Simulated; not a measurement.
**Charge transition levels of C started on an Al site next to C started on an Al site in wurtzite AlN**

Supercell of 96 atoms (a = 9.341 Å, b = 10.787 Å, c = 9.967 Å, α = 90.00°, β = 90.00°, γ = 90.00°), the single k point (¼, ¼, ¼) without its symmetry partners, the program with PAW and plane waves, without spin–orbit coupling. Each charge state was relaxed with PBEsol; other functionals are single points on PBEsol atoms; where several starts ran, each row takes the lowest. The valence top and gap of the host come from its small cell on a dense mesh, with the band extrema sought between the mesh points, lined up by the mean potential. Energies hold the monopole and alignment terms (assumed dielectric constant 8.5) and put the Fermi level at the host's valence top.

PBEsol (host gap 4.09 eV):

| charge | energy less that of q = +2 (eV) | moment (μB) | nearest atoms to the placed atom or the middle of the vacant sites (Å) |
| --- | --- | --- | --- |
| +2 | 0.000 | 0 (no spin) | N 1.41, N 1.41, N 1.42, Al 2.69 |
| +1 | 2.126 | 1.0 | N 1.48, N 1.48, N 1.48, Al 2.77 |
| 0 | 5.805 | 0 (no spin) | N 1.44, N 1.48, N 1.49, N 2.52 |

Where do the PBEsol transition levels lie? A level (q/q′) is [E(q′) − E(q)]/(q − q′).

Among the charges computed, from the valence top: (+2/+1) at 2.13 eV; (+1/0) at 3.68 eV.

HSE06 (host gap 5.54 eV):

| charge | energy less that of q = +2 (eV) | moment (μB) | nearest atoms to the placed atom or the middle of the vacant sites (Å) |
| --- | --- | --- | --- |
| +2 | 0.000 | 0 (no spin) | N 1.41, N 1.41, N 1.42, Al 2.69 |
| +1 | 2.879 | 1.0 | N 1.48, N 1.48, N 1.48, Al 2.77 |
| 0 | 8.023 | 0 (no spin) | N 1.44, N 1.48, N 1.49, N 2.52 |

Where do the HSE06 transition levels lie? A level (q/q′) is [E(q′) − E(q)]/(q − q′).

Among the charges computed, from the valence top: (+2/+1) at 2.88 eV; (+1/0) at 5.14 eV.

By HSE06 the formation energies against the elements at the valence top are 7.63 eV (q = +2), 10.52 eV (q = +1), 15.66 eV (q = 0). Which of these states is stable with the Fermi level 4.16 eV above the valence top?

E(q) + q·E_F gives 15.95 eV (q = +2), 14.68 eV (q = +1), 15.66 eV (q = 0), so q = +1.

Each state relaxed from few starts and may have missed a lower structure; the structure can change with the charge, also beyond the atoms listed.

The alignment term reaches 0.35 eV here, and the levels are uncertain by a good part of that.

The carbon pair acts as a deep double donor: in HSE06 its (+2/+1) level lies mid-gap and its (+1/0) level high in the gap, with a wide range of Fermi levels between them where the singly positive, paramagnetic state is favoured. Carbon has one more valence electron than the aluminium it replaces, so the +2 state leaves no surplus electrons. Its short C–N distances suggest π donation from nitrogen lone pairs into an empty carbon p orbital. Their lengthening from about 1.41 to 1.48 Å on adding the first electron suggests that this electron enters a localised orbital with C–N antibonding character, which would explain the deep level. The large formation energies argue against abundant pairs in equilibrium with elemental aluminium, though nitrogen-rich conditions would favour substitution on the aluminium site. The neutral state was computed only with paired spins; if its two electrons prefer separate carbon atoms, an open-shell solution could lower the (+1/0) level.

Wall-clock times, where recorded: PBEsol single point (3 runs), 0.7 to 31 s each on 7 to 8 threads, plus one NVIDIA GB300 GPU for one of the runs; HSE06 single point (7 runs), 11 s to 5.6 min each on 2 to 8 threads, plus one NVIDIA GB300 or H100 GPU for 4 of the runs; PBEsol relaxation (3 runs, 96 atoms), 37 to 73 s each on one NVIDIA H100 GPU, with 2 to 4 threads. They ran on 2 to 8 threads of AMD EPYC 7R13 or Arm Neoverse V2 (where recorded), plus one NVIDIA GB300 or H100 GPU for 8 of the runs. The times give a sense of scale, and aren't a controlled comparison. Some machines were shared, so the times are rough. The program was a development build.
